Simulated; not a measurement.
Theory: DFT PBE, scalar-relativistic, plane waves, PAW. Settings: cutoff 420 eV, Γ-centred meshes spaced at most about 0.3 Å⁻¹, and about 0.25 Å⁻¹ or finer for metals (2π included), Gaussian smearing. No spin polarisation.

All energies are static (0 K, no zero-point motion).

Two relaxed structures of Pt₂Cl:

A.

```xyz
3
Lattice="2.8000 0.0000 0.0000 -1.4000 2.4249 0.0000 0.0000 0.0000 7.4604" Properties=species:S:1:pos:R:3 pbc="T T T"
Pt    0.0000    0.0000    2.4570
Pt    0.0000    0.0000    5.0034
Cl    0.0000    0.0000    0.0000
```

B.

```xyz
3
Lattice="2.8023 0.0000 0.0000 -1.4011 2.4269 0.0000 0.0000 0.0000 8.0248" Properties=species:S:1:pos:R:3 pbc="T T T"
Pt    0.0000    1.6179    4.7750
Pt    0.0000    0.0000    2.4493
Cl    0.0000    0.0000    0.1547
```

Task: Which is lower in energy, and by how much?

Result: A is lower, by 99 meV/atom. A has space group P6/mmm (No. 191), 16.9 Å³/atom and no gap on its mesh; B has space group P3m1 (No. 156), 18.2 Å³/atom and no gap. Counting Cl atoms around Pt (those within 1.25 times the shortest such distance or 1.15 times the sum of covalent radii; a plus sign parts nearer from farther groups; the shortest distance is added where it is long for a bond; a slash parts the counts of unlike sites), A has Pt 1 and B has Pt 1/3+3 from 3.8 Å. Even the lower one lies +0.21 eV/atom against the reference forms of the elements (uncorrected), so neither is stable at this level. In A, Pt has 1 Cl at 2.46 Å, 1 Pt at 2.55 Å and 6 Pt at 2.80 Å; Cl has 2 Pt at 2.46 Å and 6 Cl at 2.80 Å. In B, Pt on its first site is surrounded by 9 Pt at 2.80–2.83 Å; around Pt on its second site lie 1 Cl at 2.29 Å and 9 Pt at 2.80–2.83 Å; Cl is surrounded by 1 Pt at 2.29 Å and 6 Cl at 2.80 Å. Both come from invented guesses.

No dispersion correction is applied, so the spacing and binding between layers, chains or molecules are poorly described (P3m1), and this can change margins and order among such cells. These runs have no spin–orbit coupling, which can matter for Pt. In P6/mmm, P3m1 an odd number of electrons in the primitive cell allows no gap without spin; a larger cell or a magnetic state could open one. A magnetic state wasn't ruled out in cells without spin, among them P6/mmm, P3m1. Cells relaxed within their symmetry can be saddle points.
